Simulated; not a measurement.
Relaxed sheet of Ti2C (a trial structure of the M2X type), cell area A = 7.828 Å²:

```
CELL_PARAMETERS angstrom
3.00645 0.00000 0.00000
-1.50323 2.60366 0.00000
0.00000 0.00000 30.00000
ATOMIC_POSITIONS crystal
Ti 0.33333 0.66667 0.53859
Ti 0.66667 0.33333 0.46141
C 0.00000 0.00000 0.50000
```

These are results of an electronic-structure code, DFT PBE+D3(BJ), scalar-relativistic, plane waves, PAW, not measurements. Plane waves to 420 eV, a k mesh through Γ of 18×18×1 on the computed 3-atom cell and Gaussian smearing (0.10 eV); no spin polarisation. The sheet is isolated along c (Coulomb cut-off).

Under strain along x with y held, atoms relaxed, stress positive in compression; ΔE is the free energy at this smearing, of which the stress is the derivative:

| strain (%) | σxx (N/m) | σyy (N/m) | ΔE (meV/cell) | thickness (Å) |
| --- | --- | --- | --- | --- |
| -2 | 3.120 | 0.817 | 14.89 | 2.336 |
| +2 | -2.733 | -0.713 | 13.68 | 2.294 |

Q: Which in-plane elastic constants follow from the stresses?

A: Central differences over Δε = 0.04 give C11 = 146.3 N/m from the stress along the strain and C12 = 38.2 N/m from the stress across it. The sheet is hexagonal, so C22 = C11: Poisson's ratio is C12/C11 = 0.26, Young's modulus (C11² − C12²)/C11 = 136 N/m and the shear modulus (C11 − C12)/2 = 54.0 N/m.

Q: Do the energies agree?

A: The second difference [ΔE(−ε) + ΔE(+ε)]/(A·ε²) = (14.89 + 13.68) meV/(7.828 Å² × 0.0004) × 16.02 N/m per eV/Å² = 146.2 N/m should equal C11 = 146.3 N/m; they differ by 0.1 %, so the two routes agree. The stress in compression and in tension differ in size because of the third-order constants.

Q: The unstrained thickness between the outer atoms is 2.315 Å. How does it respond?

A: d ln t/dε = (2.294 − 2.336)/(2.315 × 0.04) = -0.45: the sheet thins as it is stretched, as its bonds turn towards the plane.

The in-plane stiffness of this sheet comes mainly from its Ti–C network, in which C 2p states mix with Ti 3d states and charge transfer to carbon adds an ionic part. Each carbon sits between two titanium layers, so stretching can be met partly by changing bond angles instead of bond lengths. The accompanying thinning therefore relaxes the sheet and makes it softer than it would be at fixed thickness. Compression costs more energy than equal extension, 14.89 against 13.68 meV/cell, as expected when short-range repulsion rises faster than bonding weakens.

The positive shear modulus and C11 > C12 show resistance to small homogeneous in-plane strains, but not stability against phonons of finite wavevector or out-of-plane distortions. The bare titanium faces keep partly filled d states that are prone to local moments. Allowing these would probably expand the lattice and soften it somewhat, so the constants describe the nonmagnetic state and not necessarily the magnetic ground state expected for bare Ti2C.

Wall time of the runs with 3 atoms in the input, where recorded: PBE+D3(BJ) cell relaxation, 45 s on one thread of AMD EPYC 7R43 (Zen 3); PBE+D3(BJ) relaxation (3 runs), 95 s to 2.2 min each on one thread of Intel Xeon Platinum 8259CL (Skylake/Cascade Lake). Launch command: `dft run input.yaml --threads 1 --pin off --max-ram 2560MiB --backend cpu --events-out ev --progress --plain --runs-dir out`. The times give a sense of scale, and aren't a controlled comparison. The hosts were shared, so the times are rough. The program was a development build.
